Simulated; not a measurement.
**Stability checks on a candidate for ZnO**

The structure comes from a generated guess, relaxed at this level; another structure or a mixture of phases may lie lower.

Computed with DFT PBE, scalar-relativistic, plane waves, PAW. Settings of the last relaxation (8-atom cell): 420 eV, 6×6×6 k points, Gaussian smearing of 0.02 eV, no spin polarisation.

```xyz
8
Lattice="-3.1350 3.1350 3.1350 3.1350 -3.1350 3.1350 3.1350 3.1350 -3.1350" Properties=species:S:1:pos:R:3 pbc="T T T"
Zn    1.0331    1.0331    1.0331
Zn    2.1020    2.1020   -2.1020
Zn    2.1020   -2.1020    2.1020
Zn   -2.1020    2.1020    2.1020
O     2.1201    2.1201    2.1201
O     1.0149    1.0149   -1.0149
O     1.0149   -1.0149    1.0149
O    -1.0149    1.0149    1.0149
```

Formation energies are uncorrected and refer to the elements' standard structures at the same level (O₂ as a molecule).

Q: These tests were run: energy against the elements; random kick, then relaxation without symmetry; phonons at Γ. What do they show?

A:

```tsv
test	result
energy against the elements	−1.316 eV/atom
random kick, then relaxation without symmetry	returns
phonons at Γ	lowest optical mode 108 cm⁻¹
```

It fails none of these tests. Other phases of the system weren't compared here, so this isn't yet thermodynamic stability. Phonons away from Γ weren't computed.

The kick test ran on a coarse mesh. The run for the phonons used a 6×6×6 k mesh.

Wall-clock times, where recorded: PBE single point (8 atoms), 2.9 s; PBE cell relaxation (2 runs, 8 atoms), 18 to 34 s each; PBE phonon run, 5.5 min. They ran on one thread of Arm Neoverse V2. Launch command: `dft run input.yaml --threads 1 --pin off --max-ram 2560MiB --backend cpu --events-out ev --progress --plain --runs-dir out`. This isn't a like-for-like benchmark. The hosts were shared with other jobs. The program was a development build.
